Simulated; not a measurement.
input.yaml

```yaml
crystal:
  lattice:
    - [-2.0394903211, 2.0394903211, 2.0394903211]
    - [2.0394903211, -2.0394903211, 2.0394903211]
    - [2.0394903211, 2.0394903211, -2.0394903211]
  atoms:
    - { symbol: Yb, position: [0.0, 0.0, 0.0] }
hamiltonian:
  xc: revpbe
  pseudopotentials:
    kind: paw
    paw:
      Yb: "pseudopotentials/Yb.paw"
basis:
  ecutwfc: 420
  fft_grid_basis: typed
kpoints:
  mp_grid: { grid: [12, 12, 12], shift: [0, 0, 0] }
magnetization:
  spin_polarized: false
scf:
  occupations: { method: fermi_dirac, width: 0.1 }
  lower_state_search: "off"
output:
  stress: true
```

Terminal output

```
Engine: dft, aarch64-unknown-linux-gnu
Pseudopotentials: kind: paw
Pseudopotential: Yb, paw, valence charge 24, recommended cutoff 420 eV (normal) 
Functional definition: revPBE
  parameter kappa = 1.245
  parameter beta = 0.06672455060314922
  exchange = pbe_x(kappa = kappa, mu = beta*pi^2/3)
  correlation = pbe_c(beta = beta)
Crystal: 1 atoms, lattice volume = 33.933 Å³
Basis set: ecut = 420 eV, 675 PW (Γ)
Bands: 16, of which v1, the nominal top of the filled ones, is band 12 counted from 1 (11 counted from 0)
Symmetry: 48 space group operations
Space group: Im-3m (ITA 229), of the structure as read, at distance tolerance 3.2e-5 Å
k-points: 72 of 1728
Non-local potential: Yb, projectors of the file, l = 0: 3, l = 1: 2, l = 2: 2, l = 3: 3
PAW form: soft (Blöchl's): semilocal exchange-correlation on the pseudo side does not see the compensation charge
PAW frozen core: Yb, regenerated for the run's functional, and the local potential with it (the file was generated under x = pbe(κ = 0.804, μ = 0.2195149727645171), c = pbe(β = 0.06672455060314922))
PAW one-centre angular grid: Yb, 590 points (default); XC on 64 Gauss nodes
Initial density: superposition of atomic densities (neutral atoms: chi_scale 0, normalization atom), corrected by the library's trained network
Initial wavefunctions: pseudopotential atomic-orbital guess
Functional: x = revpbe(κ = 1.245, μ = 0.2195149727645171), c = pbe(β = 0.06672455060314922)
SCF iter   1: F=—  HF=-13803.718622 eV  |F-HF|=—  |Δ(HF+E_count)|=         —  Δρ=1.19e-2  dr2=4.03e-2  ethr=1.77e-3  ⟨swp⟩=5.4  Hψ=5614  notcnv=0
SCF iter   2: F=—  HF=-13803.711074 eV  |F-HF|=—  |Δ(HF+E_count)|=   7.55e-3  Δρ=4.81e-3  dr2=6.96e-3  ethr=1.68e-4  ⟨swp⟩=1.9  Hψ=2420  notcnv=0
SCF iter   3: F=—  HF=-13803.710007 eV  |F-HF|=—  |Δ(HF+E_count)|=   1.07e-3  Δρ=2.36e-3  dr2=1.86e-3  ethr=2.90e-5  ⟨swp⟩=1.2  Hψ=1175  notcnv=0
SCF iter   4: F=—  HF=-13803.709686 eV  |F-HF|=—  |Δ(HF+E_count)|=   3.22e-4  Δρ=3.19e-4  dr2=1.89e-5  ethr=7.76e-6  ⟨swp⟩=2.8  Hψ=2042  notcnv=0
SCF iter   5: F=—  HF=-13803.709724 eV  |F-HF|=—  |Δ(HF+E_count)|=   3.79e-5  Δρ=1.42e-4  dr2=5.80e-6  ethr=7.89e-8  ⟨swp⟩=2.4  Hψ=2062  notcnv=0
SCF iter   6: F=—  HF=-13803.709725 eV  |F-HF|=—  |Δ(HF+E_count)|=   1.48e-6  Δρ=5.45e-5  dr2=1.28e-6  ethr=2.42e-8  ⟨swp⟩=2.0  Hψ=1741  notcnv=0
SCF iter   7: F=—  HF=-13803.709725 eV  |F-HF|=—  |Δ(HF+E_count)|=   3.23e-8  Δρ=1.32e-5  dr2=6.99e-8  ethr=4.17e-10  ⟨swp⟩=5.0  Hψ=6022  notcnv=0
SCF iter   8: F=-13803.709725 eV  HF=-13803.709725 eV  |F-HF|=3.62e-9  |Δ(HF+E_count)|=   7.48e-9  Δρ=1.66e-6  dr2=5.74e-10  ethr=2.91e-10  ⟨swp⟩=4.5  Hψ=4176  notcnv=0
SCF 1 converged in 8 iterations: F = -13803.709725 eV  dr2 = 5.74e-10
SCF converged after 8 iterations
Free energy (F): -13803.709725 eV
Harris-Foulkes:  -13803.709725 eV  (|F-HF|=3.62e-9)
Internal energy: -13803.633081 eV  (E = F + TS)
E sigma→0 (E₀):  -13803.671403 eV
Entropy (-TS):   -0.076645 eV (-76.645 meV/atom)
Fermi energy:    11.471604 eV
--- Per-component energies (eV) ---
  E_band       = 16.638334
  E_kinetic    = 355.394068
  E_local      = -6160.477046  (includes V_loc(G=0)·N_el)
  E_nonlocal   = 547.206044
  E_hartree    = 2679.590299
  E_xc         = -163.941664
  E_vxc        = -203.758858  (∫ρ·V_xc dr)
  E_paw        = -7361.294159  (= ΣΔE_a)
  E_vpaw       = 119.094939  (= ΣTr[D̂ρ^β])
  E_aug_tail   = 0.000003  (compensation charges beyond the density's cutoff)
  E_ewald      = -3700.007113
  E_core_change = -0.103513  (= ΣΔE_core)
  E_smearing   = -0.076645  (= −TS)
  E_closure    = -0.000000  (closes the sum)
  Σ components = -13803.709725   (vs F -13803.709725, Δ=0.00e0)
--- Stress (GPa, compression-positive) ---
        1.673710       0.000000       0.000000
        0.000000       1.673710       0.000000
       -0.000000      -0.000000       1.673710
  P = ⅓ Tr σ = 1.6737 GPa (16.737 kbar)
```

Time and hardware: the revPBE equation of state behind this took 1.1 s of wall time on 2 threads (processor not recorded). The program was a development build.
